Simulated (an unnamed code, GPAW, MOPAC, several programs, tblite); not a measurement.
**Many methods on one cell: WS2 (2H monolayer)**

WS2 (2H monolayer), relaxed with r2SCAN in the unnamed code, was computed with several methods. The sheet's in-plane cell has a = 3.180 Å, b = 3.180 Å (γ = 120.0°), and its outermost atoms lie 3.12 Å apart along the normal. W is surrounded by 6 S at 2.41 Å; S is surrounded by 3 W at 2.41 Å. Calculated for a static, non-magnetic cell.

```xyz
3
Lattice="3.1803 0.0000 0.0000 -1.5902 2.7542 0.0000 0.0000 0.0000 30.8326" Properties=species:S:1:pos:R:3 pbc="T T F"
W     0.0000    1.8362    9.0000
S     1.5902    0.9181   10.5596
S     1.5902    0.9181    7.4404
```
Two periodic directions, a and b.

Gaps and times are for a single point on this cell. Times are rough, from shared hosts (Arm Neoverse V1), and each method has its own mesh and cell size. PM7 (MOPAC): levels, charges or heat of formation failed a check of plausibility, so no values are given. PM7 (MOPAC), GFN1-xTB (tblite), GFN2-xTB (tblite) treat a cluster of cells at its zone centre, which samples few k points: where these miss a band edge, the gap comes out too large for that reason alone. Gaps from k meshes are read at a limited set of points (mesh, symmetry points, PBE's band edges), so each method's own least gap may be somewhat smaller. xTB and the PM methods were fitted mostly to molecules, and can miss a solid's gap by electronvolts. Minimal bases can be far off for gaps. GLLB-SC's gap includes the derivative discontinuity. d marks a direct gap, i an indirect one (no mark: not told apart), a dash a value that wasn't computed or didn't pass its checks.

| method | kind | gap (eV) | atoms computed | processor time |
| --- | --- | --- | --- | --- |
| GFN1-xTB (tblite) | tight binding | 2.31 | 27 | |
| GFN2-xTB (tblite) | tight binding | 1.51 | 27 | |
| light PBE (260 eV and a coarse mesh) | light plane-wave | 1.79 i | 3 | 3.8 s |
| PBE/single zeta (GPAW) | small basis | 1.38 i | 3 | |
| PBE | semilocal | 1.81 d | 3 | 14 s |
| r2SCAN | semilocal | 1.90 i | 3 | 38 s |
| GLLB-SC (GPAW) | model potential | 2.42 | 3 | |
| PM7 (MOPAC) | semi-empirical | – | 27 | |

Against r2SCAN (1.90 eV) and with closed or daggered gaps left aside, the nearest gap at the points sampled is that of PBE (-0.09 eV) and the farthest that of PBE/single zeta (GPAW) (-0.52 eV). r2SCAN is only a yardstick of convenience: semilocal gaps usually lie below measured ones, which GLLB-SC and hybrids aim to mend.

No spin-orbit coupling is included; it can move band edges with weight on the heavy atoms by tenths of an eV.
